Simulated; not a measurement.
Two free-standing sheets computed with an electronic-structure code: MgI2 (2H monolayer, relaxed with r2SCAN, a = 4.086 Å); PbCl2 (2H monolayer, relaxed with r2SCAN, a = 4.130 Å). Levels count from the vacuum; they are Kohn-Sham or hybrid levels of free sheets, without interface dipoles, strain from stacking or quasiparticle shifts. Simulated, non-magnetic, generated structures, which need not be known phases.

```
    level  MgI2 valence top (eV)  MgI2 conduction bottom (eV)  PbCl2 valence top (eV)  PbCl2 conduction bottom (eV)
      PBE                  -6.12                        -3.14                   -7.71                         -4.23
   r2SCAN                  -6.45                        -2.89                   -8.03                         -4.25
    HSE06                  -6.75                        -2.88                   -8.45                         -4.10
HSE06+SOC                  -6.34                        -2.86                   -8.37                         -4.51
     PBE0                  -7.11                        -2.53                   -8.83                         -3.76
```

**Question.** Work out the band offsets of the pair with HSE06+SOC.

**Answer.** Valence offset: -6.34 − (-8.37) = 2.03 eV, with MgI2 on top. Conduction offset: |-2.86 − (-4.51)| = 1.65 eV, with PbCl2 lower.

**Question.** Which type of alignment is that, and where do carriers collect?

**Answer.** Type II: holes collect in MgI2 and electrons in PbCl2, across an interlayer gap of -4.51 − (-6.34) = 1.83 eV. All levels in the table give this type.

**Question.** What is the lattice mismatch?

**Answer.** (4.130 − 4.086)/4.086 = +1.1 %, small enough for a commensurate stack with little strain.

**Question.** Do the edges of PbCl2 straddle the water redox levels at pH 0, −4.44 and −5.67 eV?

**Answer.** The conduction bottom, -4.51 eV, lies 0.07 eV below H⁺/H₂, and the valence top, -8.37 eV, 2.70 eV below O₂/H₂O: too close to call, since an edge lies within 0.15 eV of a redox level.

Only the levels marked +SOC include spin-orbit coupling.

The meshes of the hybrids are coarse, so their gaps aren't converged to the digits shown.

For some runs the program warns that the potential is rough where the density is thin, which bears on empty states near the vacuum.

Run times: 14 timed runs behind this (inputs of 3 atoms) took 11 s to 2.2 min of wall time each (median 28 s), on 2 threads of AMD EPYC 7R13 (Zen 3), plus one NVIDIA H100 GPU for 10 of the runs. Of these: PBE band structure (2 runs), 11 to 12 s each on 2 threads; r2SCAN relaxation (2 runs), 13 to 33 s each on one NVIDIA H100 GPU, with 2 threads; PBE relaxation (2 runs), 20 to 26 s each on one NVIDIA H100 GPU, with 2 threads; PBE0 single point (2 runs), 31 to 51 s each on one NVIDIA H100 GPU, with 2 threads. The times give a sense of scale, and aren't a controlled comparison. The hosts were shared, and the program was a development build.
